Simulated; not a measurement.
Method: DFT PBE, scalar-relativistic, plane waves, PAW. All cells share a 420 eV cutoff and Γ-centred k meshes spaced at most about 0.3 Å⁻¹ (about 0.25 or finer for metals, 2π included). No spin polarisation.

All energies are static (0 K, no zero-point motion).

Question: Which of these relaxed structures of CaInC4N4 is the lowest in energy?
1. Space group P4/mmm (No. 123), tetragonal, a = 8.240 Å, c = 3.826 Å. Ca has 4 C at 2.49 Å; In is surrounded by 4 N at 2.17 Å; C has 1 N at 1.17 Å and 1 Ca at 2.49 Å; N is surrounded by 1 C at 1.17 Å and 1 In at 2.17 Å.
2. Space group P-43m (No. 215), cubic, a = 6.571 Å. Ca is surrounded by 4 N at 2.35 Å; In is surrounded by 4 C at 2.17 Å; C has 1 N at 1.17 Å and 1 In at 2.17 Å; N is surrounded by 1 C at 1.17 Å and 1 Ca at 2.35 Å.

Answer: 2. The other, cell 1, lies 157 meV/atom higher. Both come from invented guesses. Even the lowest of the cells shown lies +0.23 eV/atom against the elements.

In P-43m, P4/mmm an odd number of electrons in the primitive cell allows no gap without spin; a larger cell or a magnetic state could open one. A magnetic state wasn't ruled out in cells without spin, among them P-43m, P4/mmm. Cells relaxed within their symmetry can be saddle points. Some structure types and database cells were kept out of the candidates from the start, so a known form may be missing.
